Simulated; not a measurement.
## Is this GaF3 structure a true minimum?

The structure comes from a generated guess, relaxed at this level; another structure or a mixture of phases may lie lower.

The calculation used an electronic-structure code, DFT PBE, scalar-relativistic, plane waves, PAW. Cutoff 420 eV; k points 6×6×6 on the computed 12-atom cell (Γ-centred); Gaussian smearing, width 0.02 eV; no spin polarisation.

The cell below (12 atoms, space group P6/mmm (No. 191)) is relaxed within its symmetry.

```xyz
12
Lattice="7.3667 0.0000 0.0000 -3.6834 6.3798 0.0000 0.0000 0.0000 3.8301" Properties=species:S:1:pos:R:3 pbc="T T T"
Ga    3.6834    0.0000    0.0000
Ga    1.8417    3.1899    0.0000
Ga   -1.8417    3.1899    0.0000
F     3.6834    0.0000    1.9150
F     1.3756    5.0474    0.0000
F     2.3078    1.3324    0.0000
F    -1.3756    5.0474    0.0000
F     5.0589    1.3324    0.0000
F     1.8417    3.1899    1.9150
F     0.0000    2.6648    0.0000
F     3.6834    3.7150    0.0000
F    -1.8417    3.1899    1.9150
```

For the test it was strained at random (σ = 1.5 % a component), the atoms were moved at random (σ = 0.10 Å), and all was relaxed again on a coarse 4×3×3 mesh (in the run’s order of axes) with 0.10 eV smearing, with no symmetry imposed.

Task: Is the structure stable against such a distortion?

Result: It returns, within 1 meV/atom of the unmoved cell on that mesh and with the same symmetry when read at 0.1 Å. So it is stable against the distortions that fit this cell and that this random move excites. Modes that don't fit the cell aren't tested.

Wall times with 12 atoms in the input, where recorded: PBE single point, 6.7 s; PBE cell relaxation (2 runs), 96 s to 3.1 min each. They ran on one thread of Arm Neoverse V1. Launch command: `dft run input.yaml --threads 1 --pin off --max-ram 2560MiB --backend cpu --events-out ev --progress --plain --runs-dir out`. The times give a sense of scale, and aren't a controlled comparison. The hosts were shared, and the program was a development build.
